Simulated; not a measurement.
**Mg started in the widest void in β-Si3N4, 43 atoms, charge +1 (first site at 0.068, 0.075, 0.448 in fractions of the cell)**

All numbers come from an electronic-structure code (PAW, plane waves, no spin–orbit coupling) at the single k point (¼, ¼, ¼) without its symmetry partners. The atoms were relaxed with PBEsol in a fixed cell; other functionals are single points on those atoms unless said otherwise. The valence top and gap of the host come from its small cell on a dense mesh, with the band extrema sought between the mesh points, lined up by the mean potential, PBEsol gap 4.19 eV, HSE06 gap 5.76 eV. The charge correction uses an assumed dielectric constant of 8.

Relaxed structure:

```xyz
43
Lattice="7.6247 0.0000 0.0000 -3.8124 6.6032 0.0000 0.0000 0.0000 8.7313" Properties=species:S:1:pos:R:3 pbc="T T T"
Si   -1.6081    5.0766    0.7135
Si   -1.5904    5.0423    3.6131
Si   -1.6035    5.0724    6.5474
Si    0.2302    2.7000    0.7115
Si    0.2605    2.7476    3.6100
Si    0.2333    2.7020    6.5491
Si    1.3686    5.4697    0.7152
Si    1.3539    5.4829    3.6183
Si    1.3597    5.4749    6.5463
Si    5.4231    1.5597    2.1685
Si    5.4079    1.5935    5.1027
Si    5.4169    1.5538    8.0038
Si    3.5764    3.9216    2.1676
Si    3.5613    3.9204    5.0984
Si    3.5798    3.9338    7.9998
Si    2.4506    1.1625    2.1682
Si    2.4954    1.1630    5.1057
Si    2.4432    1.1619    8.0040
N    -0.0075    4.4142    0.7228
N     0.0007    4.4288    3.6336
N    -0.0060    4.4119    6.5183
N     3.8238    2.2130    2.1947
N     3.8245    2.2306    5.0851
N     3.8175    2.2185    7.9928
N     2.4078    0.2079    0.7245
N     2.3837    0.2027    3.6446
N     2.4130    0.2073    6.5421
N     6.2674    1.9966    0.7222
N     6.2929    1.9971    3.6426
N     6.2684    1.9987    6.5441
N     2.7679    4.4347    0.7228
N     2.7421    4.4019    3.6334
N     2.7583    4.4335    6.5416
N     1.3977    6.4279    2.1739
N     1.3925    6.4421    5.0800
N     1.3990    6.4238    7.9943
N    -2.4559    4.6286    2.1756
N    -2.4671    4.6455    5.0735
N    -2.4549    4.6364    7.9910
N     1.0494    2.2007    2.1703
N     1.0377    2.1644    5.0749
N     1.0449    2.1957    7.9920
Mg    0.0475    0.0716    4.3212
```

Chemical potentials μ are those of reference phases of the elements at zero temperature by the same functional (the usual solids, diamond for C, grey Sn, and the molecules H2, N2, O2, F2, Cl2, Br2 and S8).

```tsv
functional	E(defect) − E(host) − Σ nμ + q·E_VBM (eV)	monopole (eV)	alignment (eV)	formation energy at E_F = VBM (eV)	moment (μB)	wall time, shared host
PBEsol	0.52	0.33	0.46	1.31	1.0	63 s on NVIDIA H100 (relaxation)
```

Q: Estimate the formation energy and moment that HSE06 gives on these atoms.

A: 0.91 eV at E_F = VBM (0.11 eV before the monopole term 0.33 eV and the alignment 0.47 eV), moment 1.0 μB.

HSE06 one-electron levels near the gap (the ten most localised at most), from the host's valence top, not corrected for the charge's images:

```csv
level (eV),spin,filling,atoms sharing it,element of the atom with most weight
4.23,up,1.00,4.8,Mg
5.71,down,0.00,7.1,Mg
5.80,up,0.00,11.1,Mg
```

All elements are taken at their own reference at once; growth conditions shift these energies, within the limits that competing phases set.

One k point and a cell of this size can leave errors of several tenths of an eV in such numbers.
